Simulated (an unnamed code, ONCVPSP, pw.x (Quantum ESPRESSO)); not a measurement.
# What a changed setting does to a pw.x run (bcc H)

Potential: optimised norm-conserving Vanderbilt (ONCV), ONCVPSP 4.0.1.1 (patched build), PBE; core none, reference 1s1; waves: 1s: rc 0.75 bohr, ncon 3, nbas 7, qcut 7.5 1/bohr, 2 projectors, debl 0.5 Ha; p scattering state at 0.04 Ha: rc 0.70 bohr, ncon 3, nbas 6, qcut 12.3 1/bohr, 1 projector; local part: polynomial inside 0.60 bohr (lpopt 4, dvloc0 0.5 Ha); core correction: none.

The reference run (k-mesh 18³, cutoffs 140/560 Ry, Fermi–Dirac 0.01 Ry, mixing_beta 0.4, conv_thr 1e-9, no spin) gives -3.38 GPa at 3.033 Å³/atom, where all-electron LAPW gives -2.27 GPa. This run, with its own iteration cap, changes input_dft to pbee, a wrong or extreme entry chosen on purpose.

```
&control
  calculation='scf', prefix='x', pseudo_dir='./', outdir='./tmp', tstress=.true., disk_io='none'
/
&system
  ibrav=0, nat=1, ntyp=1, ecutwfc=140, ecutrho=560, nbnd=7,
  occupations='smearing', smearing='fd', degauss=0.01, input_dft='pbee'
/
&electrons
  conv_thr=1e-09, mixing_beta=0.4, electron_maxstep=70
/
ATOMIC_SPECIES
H 1.0 H.UPF
CELL_PARAMETERS angstrom
  -0.91187954 0.91187954 0.91187954
  0.91187954 -0.91187954 0.91187954
  0.91187954 0.91187954 -0.91187954
ATOMIC_POSITIONS crystal
H 0.0000 0.0000 0.0000
K_POINTS automatic
18 18 18 0 0 0
```

```bash
pw.x < H.scf.in > H.scf.out
```

Problem. How does the run end?

Solution. It converges in 4 iterations; the free energy moves by +8.93 eV/atom and the pressure by +129.33 GPa. The name is a misspelling that pw.x reads only in part, so most of exchange and correlation is missing and the result is not meaningful.

```
Exchange-correlation= PBEE
     Message from routine setup:
     using ibrav=0 with symmetry is DISCOURAGED, use correct ibrav instead
     lattice parameter (alat)  =       2.9847  a.u.
     unit-cell volume          =      20.4677 (a.u.)^3
     number of electrons       =         1.00
     number of Kohn-Sham states=            7
     kinetic-energy cutoff     =     140.0000  Ry
     charge density cutoff     =     560.0000  Ry
     scf convergence threshold =      1.0E-09
     Exchange-correlation= PBEE
     number of k points=   195  Fermi-Dirac smearing, width (Ry)=  0.0100
     iteration #  1     ecut=   140.00 Ry     beta= 0.40
     total energy              =      -0.42054715 Ry
     estimated scf accuracy    <       0.00059405 Ry
     iteration #  2     ecut=   140.00 Ry     beta= 0.40
     total energy              =      -0.42042574 Ry
     estimated scf accuracy    <       0.00018617 Ry
     iteration #  3     ecut=   140.00 Ry     beta= 0.40
     total energy              =      -0.42043699 Ry
     estimated scf accuracy    <          4.9E-09 Ry
     iteration #  4     ecut=   140.00 Ry     beta= 0.40
     the Fermi energy is    15.3132 ev
!    total energy              =      -0.42043700 Ry
     estimated scf accuracy    <          6.0E-10 Ry
     smearing contrib. (-TS)   =      -0.00042336 Ry
     The total energy is F=E-TS. E is the sum of the following terms:
     one-electron contribution =       0.62517349 Ry
     hartree contribution      =       0.01314497 Ry
     xc contribution           =      -0.00238155 Ry
     ewald contribution        =      -1.05595055 Ry
     convergence has been achieved in   4 iterations
          total   stress  (Ry/bohr**3)                   (kbar)     P=     1259.45
     Message from routine punch:
     Nothing written, as per user request (disk_io='none')
```

The run took about 10 s on one core of a shared host (Neoverse-N1, 64 threads, 124 GiB, load 55).

Quantum ESPRESSO was version 7.5.
